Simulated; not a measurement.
Computed with DFT PBE, scalar-relativistic, plane waves, PAW. All cells share a 420 eV cutoff and Γ-centred k meshes spaced at most about 0.3 Å⁻¹ (about 0.25 or finer for metals, 2π included). Spin is collinear in cells that carry moments; the others ran without spin or lost their moments.

These are static total energies at zero pressure.

Task: Order these relaxed structures of MgVSe3 by energy, lowest first, with the energy over the lowest of them.
A.
(no moments)
```cif
data_structure
_symmetry_space_group_name_H-M 'R-3:H'
_symmetry_Int_Tables_number 148
_cell_length_a 6.4441
_cell_length_b 6.4441
_cell_length_c 17.9686
_cell_angle_alpha 90.000
_cell_angle_beta 90.000
_cell_angle_gamma 120.000
_cell_volume 646.20
loop_
_atom_site_label
_atom_site_type_symbol
_atom_site_symmetry_multiplicity
_atom_site_Wyckoff_symbol
_atom_site_fract_x
_atom_site_fract_y
_atom_site_fract_z
_atom_site_occupancy
Mg1 Mg 6 c 0.33333 0.66667 0.01266 1
V1 V 6 c 0.00000 0.00000 0.17180 1
Se1 Se 18 f 0.68923 0.02198 0.08842 1
```

B.
(parallel moments up to 1.3 μB)
```cif
data_structure
_symmetry_space_group_name_H-M 'Cmcm'
_symmetry_Int_Tables_number 63
_cell_length_a 3.5200
_cell_length_b 12.2482
_cell_length_c 9.4347
_cell_angle_alpha 90.000
_cell_angle_beta 90.000
_cell_angle_gamma 90.000
_cell_volume 406.76
loop_
_atom_site_label
_atom_site_type_symbol
_atom_site_symmetry_multiplicity
_atom_site_Wyckoff_symbol
_atom_site_fract_x
_atom_site_fract_y
_atom_site_fract_z
_atom_site_occupancy
Mg1 Mg 4 c 0.50000 0.24850 0.75000 1
V1 V 4 a 0.00000 0.00000 0.00000 1
Se1 Se 4 c 0.50000 0.41628 0.25000 1
Se2 Se 8 f 0.00000 0.36371 0.56527 1
```

C.
(parallel moments up to 1.2 μB)
```cif
data_structure
_symmetry_space_group_name_H-M 'R-3:H'
_symmetry_Int_Tables_number 148
_cell_length_a 6.5259
_cell_length_b 6.5259
_cell_length_c 17.7298
_cell_angle_alpha 90.000
_cell_angle_beta 90.000
_cell_angle_gamma 120.000
_cell_volume 653.91
loop_
_atom_site_label
_atom_site_type_symbol
_atom_site_symmetry_multiplicity
_atom_site_Wyckoff_symbol
_atom_site_fract_x
_atom_site_fract_y
_atom_site_fract_z
_atom_site_occupancy
Mg1 Mg 6 c 0.33333 0.66667 0.01596 1
V1 V 6 c 0.00000 0.00000 0.16884 1
Se1 Se 18 f 0.69306 0.02723 0.08751 1
```

Result: C (0 meV/atom), A (42 meV/atom), B (60 meV/atom). Forms: C R-3; A R-3; B Cmcm. Counting Se atoms around Mg and V (those within 1.25 times the shortest such distance or 1.15 times the sum of covalent radii, 1.27 where that leaves under three; a plus sign parts nearer from farther groups): C has Mg 6, V 6; A has Mg 6, V 6; B has Mg 6+2, V 6. All come from invented guesses.

For metals, differences of a few meV/atom aren't resolved. No Hubbard U is applied to the 3d shell of V. Another magnetic order may lie lower. Cells relaxed within their symmetry can be saddle points. Some types were kept out of the candidates beforehand, so the set may lack a known form.
